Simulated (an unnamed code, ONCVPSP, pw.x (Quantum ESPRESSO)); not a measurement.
# Si: does the ONCV potential hold in the solid?

* Element: Si
* Generator: ONCVPSP 4.0.1
* Type: optimised norm-conserving Vanderbilt (ONCV)
* Functional: PBE
* Relativity: scalar-relativistic
* Frozen core: [Ne]
* Valence charge: 4
* Reference configuration: 3s1.5 3p2.5
* Partial waves: 3s: rc 1.55 bohr, ncon 4, nbas 7, qcut 4.6 1/bohr, 1 projector; 3p: rc 1.55 bohr, ncon 4, nbas 8, qcut 5.3 1/bohr, local; d scattering state at 0.04 Ha: rc 1.75 bohr, ncon 5, nbas 10, qcut 6 1/bohr, 1 projector
* Local potential: the p channel
* Core correction: Teter function, fcfact 5.25, rcfact 1.4

Atomic tests: cutoffs needed: 7.9 Ha and 31 Ha (the cutoffs (Ha) at which the residual kinetic energy of the hardest occupied pseudo-wave falls to 1 and 0.1 mHa per electron); ghost test: no bound ghost flagged; no localised positive-energy state flagged; largest excitation error: +29 meV (all-electron minus pseudo) for 3s1 3p0, out of 4 test configurations.

Crystal test: sc Si in pw.x 7.5, no spin, 13³ k-points, Fermi–Dirac smearing 0.01 Ry, cutoffs 75/300 Ry. The reference is all-electron LAPW (unnamed code) with the same functional, mesh and smearing; V0 and B0 come from Birch–Murnaghan fits to the pressures at five volumes. Errors are pseudo minus all-electron; Δ is the rms difference of the E(V) curves that follow from these fits, minima aligned, over ±6 % about the mean V0. Mesh and smearing are coarse, so the numbers serve the comparison and aren't converged zero-temperature values; the lattice is a test structure that the element need not adopt.

All-electron: a0 = 2.536 Å (V0 = 16.31 Å³/atom), B0 = 99.3 GPa.

Problem. How far does the potential miss the all-electron equation of state?

Solution. mean pressure error (GPa): -0.49; a0 (Å): 2.532; a0 error (%): -0.16; B0 error (%): +1.0; Δ (meV/atom): 1.7.

```csv
V (Å³/atom),P all-electron (GPa),P pseudo (GPa)
15.506,5.60,5.05
15.914,2.57,2.05
16.322,-0.08,-0.57
16.730,-2.40,-2.85
17.138,-4.42,-4.85
```

Problem. At the middle volume, how do free energy and pressure move when the wave cutoff is lowered (ecutrho kept at four times it)?

Solution.

```
cutoff (Ry)  shift of F (meV/atom)  shift of P (GPa)
         34                   +5.3             -0.06
         45                   +4.1             +0.00
         60                   +0.7             -0.04
```

The run at the middle volume (84 k-points, 7 iterations) took about 13 s on one core of a shared host (Intel(R) Xeon(R) Processor @ 2.60GHz, 24 threads, 32 GiB, load 8).
